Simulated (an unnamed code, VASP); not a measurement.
## Si2N: VASP beside the unnamed code

The input INCAR:

```
  ALGO = Fast
  EDIFF = 1E-6
  ENCUT = 520
  GGA = PE
  ISIF = 2
  ISMEAR = -5
  LASPH = True
  LCHARG = True
  LELF = True
  LREAL = False
  LVHAR = True
  LWAVE = False
  NBANDS = 14
  NELM = 100
  PREC = Accurate
  SIGMA = 0.1
```

File KPOINTS:

```
k-points
0
Gamma
  6 6 5
```

Contents of POSCAR:

```
Si2N
1.0
    3.3986730000      0.0000000000      0.0000000000
   -1.6993370000      2.9433380000      0.0000000000
    0.0000000000      0.0000000000      3.5885750000
Si N
2 1
Direct
    0.3333000000      0.6667000000      0.5000000000
    0.6666000000      0.3333000000      0.5000000000
    0.0000000000      0.0000000000      0.0000000000
```

Input for the unnamed code:

```yaml
crystal:
  lattice:
    - [3.398673, 0.0, 0.0]
    - [-1.699337, 2.943338, 0.0]
    - [0.0, 0.0, 3.588575]
  atoms:
    - { symbol: Si, position: [0.3333, 0.6667, 0.5] }
    - { symbol: Si, position: [0.6666, 0.3333, 0.5] }
    - { symbol: "N", position: [0.0, 0.0, 0.0] }
  symmetry: { tolerance: 0.0003 }
kpoints:
  mp_grid: { grid: [6, 6, 5], shift: [0, 0, 0] }
magnetization:
  spin_polarized: false
scf:
  occupations: { method: tetrahedron }
  n_extra_bands: 32
hamiltonian:
  pseudopotentials: { kind: paw }
  xc: pbe
basis:
  ecutwfc: 420
output:
  forces: true
  stress: true
  eigenvalues: true
```

The cell was built by a generator and needn't be a form met in nature.

Alike in both runs: task single point; functional PBE; k mesh 6 × 6 × 5; occupations tetrahedron; no spin polarisation.

```csv
,VASP,unnamed code
version,VASP 6.6.1,unnamed code
potentials or method,"VASP PAW PBE potentials, release 64 (Si, N)",PAW plane waves
plane-wave cutoff (eV),520,420
valence electrons in the cell,13,13
```

```tsv
	VASP	unnamed code	unnamed code less VASP
gap on the k mesh at the Fermi level (eV)	none	none	-
rms of the force components (eV/Å)	0.026	0.000	-0.0260
```

Atom by atom the forces differ by 0.026 eV/Å (rms over components). A gap of «none» marks a metal or a gap that the smearing closes. The unnamed code warned: «band_table_not_solved_further».

Caveats: tetrahedron occupations give inexact forces and stress in metals.

Cost of the runs:

|  | VASP | unnamed code |
| --- | --- | --- |
| wall time | not given | 1.2 s |
| run on | 1 core | 1 thread |
| processor | Intel Xeon Platinum 8488C (Sapphire Rapids) | Arm Neoverse V1 |
| launch command | `mpirun -np 1 vasp_std > vasp.out` | `dft run input.yaml --threads 1 --pin off --max-ram 2560MiB --backend cpu --events-out ev --progress --plain --runs-dir out` |

Each time is that of a single run on a shared host, so it is rough. A time includes anything else that the run computed. The unnamed code was a development build.
